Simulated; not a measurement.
All numbers below come from an electronic-structure code, DFT PBE, scalar-relativistic, plane waves, PAW. Settings: cutoff 420 eV, Γ-centred meshes spaced at most about 0.3 Å⁻¹ (2π included), Gaussian smearing. No spin polarisation.

These are static total energies at zero pressure.

Question: Order these relaxed structures of Al₅BSb₆ by energy, lowest first, with the energy over the lowest of them.
1.

Space group P-4m2 (No. 115). a = 4.273 Å, b = 4.273 Å, c = 18.442 Å, α = 90.00°, β = 90.00°, γ = 90.00°
```
atom  site  symmetry       x       y       z
  Al    2e      2mm. 0.0000  0.0000  0.8267
  Al    1b      -4m2  0.5000  0.5000  0.0000
  Al    2f      2mm. 0.5000  0.5000  0.3463
   B    1d      -4m2  0.0000  0.0000  0.5000
  Sb    2g      2mm. 0.5000  0.0000  0.9134
  Sb    2g      2mm. 0.5000  0.0000  0.2599
  Sb    2g      2mm. 0.0000  0.5000  0.4336
```

2.

Space group P31m (No. 157). a = 7.404 Å, b = 7.404 Å, c = 7.046 Å, α = 90.00°, β = 90.00°, γ = 120.00°
```json
{"atom": "Al", "site": "2b", "symmetry": "3..", "x": "0.3333", "y": "0.6667", "z": "0.5018"}
{"atom": "Al", "site": "3c", "symmetry": "..m", "x": "0.0000", "y": "0.6801", "z": "0.0006"}
{"atom": "B", "site": "1a", "symmetry": "3.m", "x": "0.0000", "y": "0.0000", "z": "0.4972"}
{"atom": "Sb", "site": "2b", "symmetry": "3..", "x": "0.3333", "y": "0.6667", "z": "0.8834"}
{"atom": "Sb", "site": "1a", "symmetry": "3.m", "x": "0.0000", "y": "0.0000", "z": "0.8282"}
{"atom": "Sb", "site": "3c", "symmetry": "..m", "x": "0.0000", "y": "0.7040", "z": "0.3844"}
```

Answer: 2 (0 meV/atom), 1 (33 meV/atom). Counting Sb atoms around Al and B (those within 1.25 times the shortest such distance or 1.15 times the sum of covalent radii): cell 2 has Al 4, B 4; cell 1 has Al 4, B 4. Both come from invented guesses.

These runs have no spin–orbit coupling, which can matter for Sb. Cells relaxed within their symmetry can be saddle points. Some types were kept out of the candidates beforehand, so the set may lack a known form.
